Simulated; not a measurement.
The structure comes from a relaxation in the same program, started in the rocksalt type. Whether it is a known phase or the ground state wasn't checked. The listed cell was then made from it by scaling, straining or moving an atom.

An input for ScBi: DFT, PBE, PAW with the program's default frozen-core files, scalar-relativistic.

Command: `dft run input.yaml --threads 1 --pin off --max-ram 2048MiB --backend cpu --events-out ev --progress --plain --runs-dir out` The run took about 3.4 s on 1 thread of a shared machine.

```yaml
crystal:
  lattice:
    - [0.0, 2.9543487519, 2.9543487519]
    - [2.9543487519, 0.0, 2.9543487519]
    - [2.9543487519, 2.9543487519, 0.0]
  atoms:
    - { symbol: Sc, position: [0.0, 0.0, 0.0] }
    - { symbol: Bi, position: [0.5, 0.5, 0.5] }
kpoints:
  mp_grid: { grid: [10, 10, 10] }
scf:
  occupations: { method: fermi_dirac, width: 0.05 }
hamiltonian:
  xc: pbe
  pseudopotentials: { kind: paw }
output:
  forces: true
  stress: true
  eigenvalues: true
  efg: { contact_densities: true }
  write_density: true
  write_potential: true
  elf: true
  volumetric_format: npy
```

The results part of the log:

```
SCF 1 converged in 6 iterations: F = -14533.687014 eV  dr2 = 2.06e-8
  greatest PAW one-centre occupation: 0.998 electrons in one spin orbital (limit 2), on the Sc atom at site 0 (counted from 0), in its partial waves of l = 0
SCF converged after 6 iterations
Free energy (F): -14533.687014 eV
Harris-Foulkes:  -14533.687014 eV  (|F-HF|=9.45e-9)
Internal energy: -14533.684135 eV  (E = F + TS)
E sigma→0 (E₀):  -14533.685575 eV
Entropy (-TS):   -0.002880 eV (-1.440 meV/atom)
Fermi energy:    11.665517 eV
--- Per-component energies (eV) ---
  E_band       = -226.789856
  E_kinetic    = 567.882690
  E_local      = -2231.981306  (includes V_loc(G=0)·N_el)
  E_nonlocal   = 640.264324
  E_hartree    = 737.435551
  E_xc         = -256.551220
  E_vxc        = -275.046432  (∫ρ·V_xc dr)
  E_paw        = -11619.539628  (= ΣΔE_a)
  E_vpaw       = -402.784120  (= ΣTr[D̂ρ^β])
  E_aug_tail   = -0.000423  (compensation charges beyond the density's cutoff)
  E_ewald      = -2371.194122
  E_smearing   = -0.002880  (= −TS)
  E_closure    = 0.000000  (closes the sum)
  Σ components = -14533.687014   (vs F -14533.687014, Δ=0.00e0)
--- Forces (eV/Å), atoms counted from 1 ---
  atom   1  Sc    -0.00000000     0.00000000     0.00000000
  atom   2  Bi     0.00000000    -0.00000000    -0.00000000
  max |Σ_I F_I| component: 1.59e-28 eV/Å
--- Stress (GPa, compression-positive) ---
        4.060848      -0.000000       0.000000
       -0.000000       4.060848      -0.000000
        0.000000      -0.000000       4.060848
  P = ⅓ Tr σ = 4.0608 GPa (40.608 kbar)
--- PAW observables at the nuclei: V_zz in 10²¹ V/m², potentials from the cell's mean, atoms counted from 1 ---
  atom   1  Sc V_zz =    +0.000000   η = 0.0000   by run symmetry: forbidden
            electrostatic potential = -2372.198695 V   contact ρ = 48554.612612 e/Å³
  atom   2  Bi V_zz =    +0.000000   η = 0.0000   by run symmetry: forbidden
            electrostatic potential = -17832.279594 V   contact ρ = 17905961.544709 e/Å³
--- Band table (eV; the first three rows and the last of 47) ---
  k-point 0: bands = ["-38.4102", "-17.0411", "-17.0411", "-17.0411", "-10.6170", "-10.6170", "-10.5553", "-10.5553", "-10.5553", "-0.2615", "12.3418", "12.3418", "12.3418", "12.7680", "12.7680", "12.9894", "12.9894"]
  k-point 1: bands = ["-38.4100", "-17.0453", "-17.0427", "-17.0427", "-10.6135", "-10.6135", "-10.5543", "-10.5534", "-10.5534", "-0.1594", "11.3965", "11.8363", "11.8363", "12.4985", "12.4985", "12.9282", "13.9243"]
  k-point 2: bands = ["-38.4094", "-17.0562", "-17.0469", "-17.0469", "-10.6047", "-10.6047", "-10.5516", "-10.5481", "-10.5481", "0.1300", "9.7834", "11.0408", "11.0408", "12.6771", "12.6771", "12.9552", "14.9814"]
  k-point 46: bands = ["-38.4072", "-17.0674", "-17.0637", "-17.0615", "-10.6153", "-10.5867", "-10.5508", "-10.5351", "-10.5188", "1.2848", "8.3501", "8.9755", "9.3363", "12.9434", "13.4634", "13.5884", "13.6965"]
```
